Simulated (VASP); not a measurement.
Set up this calculation in VASP 6.6.1, as the native input.

* Task: single point
* Functional: PBE
* Potentials or basis: VASP PAW PBE potentials, release 64 (Al, Ga_d, P)
* Cutoff: 520 eV
* k mesh: 8 × 8 × 8
* Occupations: fermi-dirac, width 0.02 eV
* Spin: no spin polarisation
* Dipole correction: no
* Further INCAR settings: ALGO = Normal; EDIFF = 1e-06; NBANDS = 21

The structure of AlGaP2 lies in POSCAR:

```
AlGaP2
1.0
    1.9325469429      1.1157564977      6.4539671561
   -1.9325469429      1.1157564977      6.4539671561
    0.0000000000     -2.2315129954      6.4539671561
Al Ga P
1 1 2
Direct
    0.9997176206     -0.0002823794     -0.0002823794
    0.4994500004      0.4994500004      0.4994500004
    0.3754125333      0.3754125333      0.3754125333
    0.8754198458      0.8754198458      0.8754198458
```

The cell was built by a generator and needn't be a form met in nature.

The cell isn't the ideal one: uniaxial_z strain +2.3%.

The input as run:

INCAR

```
  PREC = Accurate
  ENCUT = 520
  EDIFF = 1E-6
  ISMEAR = -1
  SIGMA = 0.02
  LREAL = F
  LASPH = T
  NELM = 100
  ALGO = Normal
  ISIF = 2
  LWAVE = F
  LCHARG = F
  GGA = PE
  NBANDS = 21
```

KPOINTS

```
regular mesh
0
Gamma
  8 8 8
```

Potentials or basis: VASP PAW PBE potentials, release 64 (Al, Ga_d, P).

Run with:

```bash
$ cat potpaw_PBE.64/Al/POTCAR potpaw_PBE.64/Ga_d/POTCAR potpaw_PBE.64/P/POTCAR > POTCAR
$ mpirun -np 1 vasp_std > vasp.out
```

Results of the run:

| Property | Result |
| --- | --- |
| Pressure | 0.0 GPa |
| Largest force | 0.077 eV/Å |
| Band gap on the k mesh | 1.48 eV, indirect (least direct gap 1.79 eV) |

Wall time 3.7 min on 1 thread of AMD EPYC 9R14 (Zen 4), with other jobs on the host, peak memory 0.43 GiB.
